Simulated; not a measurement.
Computed with DFT PBE, scalar-relativistic, plane waves, PAW, and for the lanthanide a 4f-in-core norm-conserving potential. Settings: cutoff 630 eV, Γ-centred meshes spaced at most about 0.3 Å⁻¹, and about 0.25 Å⁻¹ or finer for metals (2π included), Gaussian smearing. No spin polarisation.

All energies are static (0 K, no zero-point motion).

Question: Order these relaxed structures of Dy3Hf by energy, lowest first, with the energy over the lowest of them.
A.

Space group P6_3/mmc (No. 194). a = 6.989 Å, b = 6.989 Å, c = 5.412 Å, α = 90.00°, β = 90.00°, γ = 120.00°
| atom | site | symmetry | x | y | z |
| --- | --- | --- | --- | --- | --- |
| Dy | 6h | mm2 | 0.8269 | 0.6538 | 0.2500 |
| Hf | 2c | -6m2 | 0.3333 | 0.6667 | 0.2500 |

B.

Space group Pm-3n (No. 223). a = 6.147 Å, b = 6.147 Å, c = 6.147 Å, α = 90.00°, β = 90.00°, γ = 90.00°
```json
{"atom": "Dy", "site": "6c", "symmetry": "-4m.2", "x": "0.2500", "y": "0.0000", "z": "0.5000"}
{"atom": "Hf", "site": "2a", "symmetry": "m-3.", "x": "0.0000", "y": "0.0000", "z": "0.0000"}
```

C.

Space group Pm-3m (No. 221). a = 4.823 Å, b = 4.823 Å, c = 4.823 Å, α = 90.00°, β = 90.00°, γ = 90.00°
```csv
atom,site,symmetry,x,y,z
Dy,3c,4/mm.m,0.0000,0.5000,0.5000
Hf,1a,m-3m,0.0000,0.0000,0.0000
```

D.

Space group Fm-3m (No. 225). a = 7.675 Å, b = 7.675 Å, c = 7.675 Å, α = 90.00°, β = 90.00°, γ = 90.00°
```csv
atom,site,symmetry,x,y,z
Dy,8c,-43m,0.2500,0.7500,0.7500
Dy,4b,m-3m,0.5000,0.0000,0.0000
Hf,4a,m-3m,0.0000,0.0000,0.0000
```

Answer: A (0 meV/atom), C (26 meV/atom), D (175 meV/atom), B (297 meV/atom). Forms: A Ni3Sn (D0_19) type, P6_3/mmc; C Cu3Au (L1_2) type, Pm-3m; D BiF3 (D0_3) type, Fm-3m; B A15 type, Pm-3n. Counting all near atoms (those within 1.25 times the shortest distance at each site; a plus sign parts nearer from farther groups): A has Dy 12, Hf 12; C has Dy 12, Hf 12; D has Dy 8+6, Hf 8+6; B has Dy 2+12, Hf 12. All come from invented guesses. Even the lowest of the cells shown lies +0.10 eV/atom against the elements.

For metals, differences of a few meV/atom aren't resolved. Spin–orbit coupling, which can matter for Hf, is left out. Cells relaxed within their symmetry can be saddle points. Some candidate types were left out of the draw beforehand, so a known form may be missing.

The lanthanide is trivalent by construction, without f bands, f moments or other valences. The reference runs of the other elements, and any phases without the lanthanide, used 420 eV, which shifts energies against them by under 10 meV/atom. The lanthanide's reference is the lowest of its hcp, dhcp and fcc cells.
